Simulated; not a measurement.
**Relaxing an invented KAgBi2As3 structure**

Theory: DFT PBE, scalar-relativistic, plane waves, PAW. Cutoff 420 eV, Gaussian smearing, Γ-centred meshes. Cell and atoms relax first on a coarse mesh, the cell is then made exact in the group found at 0.06 to 0.08 Å, and last on a converged mesh; the steps can't lower the symmetry of their start. No spin polarisation.

The guess for KAgBi2As3 is an ordering in P3m1 (No. 156): K/Ag/Bi/vacancy share the K sites of a database cell of K2Se. Its size is a rough estimate.

```
K Ag Bi As
1.0
     4.47709    0.00000    0.00000
    -2.23855    3.87727    0.00000
     0.00000    0.00000   10.96659
K Ag Bi As
1 1 2 3
Direct
  0.66667 0.33333 0.41667
  0.33333 0.66667 0.58333
  0.00000 0.00000 0.25000
  0.66667 0.33333 0.91667
  0.00000 0.00000 0.00000
  0.66667 0.33333 0.66667
  0.33333 0.66667 0.33333
```

The zero of energy is the elements' standard structures at the same level; no fitted shifts are applied.

Question: Describe the relaxed structure.

Answer: The symmetry stays P3m1 (No. 156). The volume per atom grows by 25.5 %, from 27.2 to 34.1 Å³. The shortest distance goes from 2.74 Å (Ag–As, Bi–As and K–As) to 2.58 Å (Ag–As). The ratio c/a of the conventional cell changes by a factor of 1.26. Conventional cell: a = 4.469 Å, c = 13.821 Å. K has 4 As at 3.20–3.37 Å; Ag is surrounded by 3 As at 2.58 Å; Bi on its first site is surrounded by 3 As at 2.89 Å and 1 As at 3.11 Å; around Bi on its second site lie 4 As at 2.82–2.86 Å; As on its first site is surrounded by 3 Bi at 2.86 Å and 1 Bi at 3.11 Å; 2 more sites not described.

```yaml
crystal:
  lattice:
    - [4.46851, 0.00000, 0.00000]
    - [-2.23426, 3.86985, 0.00000]
    - [0.00000, 0.00000, 13.82084]
  atoms:
    - { symbol: K, position: [0.66667, 0.33333, 0.45008] }
    - { symbol: Ag, position: [0.33333, 0.66667, 0.68250] }
    - { symbol: Bi, position: [0.00000, 0.00000, 0.19933] }
    - { symbol: Bi, position: [0.66667, 0.33333, 0.88540] }
    - { symbol: As, position: [0.00000, 0.00000, 0.97456] }
    - { symbol: As, position: [0.66667, 0.33333, 0.68136] }
    - { symbol: As, position: [0.33333, 0.66667, 0.29344] }
```

Question: How does it come out in energy, and is it a metal?

Answer:

| Quantity | Value |
| --- | --- |
| Energy over the elements | +0.02 eV/atom |
| Gap on the 12×12×4 mesh of the 7-atom cell | 0 eV (a metal) |

The formation energy is too near zero to say whether this cell lies below the elements.

The last run used Gaussian smearing of 0.10 eV. For metals, differences of a few meV/atom aren't resolved. Spin–orbit coupling, which can matter for Bi, is left out. The cell is a metal run without spin; a magnetic state may lie lower. The reference form of As is held partly by dispersion forces, which this level lacks. A structure relaxed within its symmetry needn't be a true minimum. Another cell of the same search, in R3m, lies 102 meV/atom lower, so this cell isn't the stable form at this level.

Time and hardware: 3 of the runs behind this (PBE cell relaxation; inputs of 7 atoms) needed 1.8 to 12 min of wall time each, on 1 to 4 threads of Arm Neoverse V2. Launch command of the longest: `dft run input.yaml --threads 1 --pin off --max-ram 2560MiB --backend cpu --events-out ev --progress --plain --runs-dir out`. The hosts were shared with other jobs. The program was a development build.
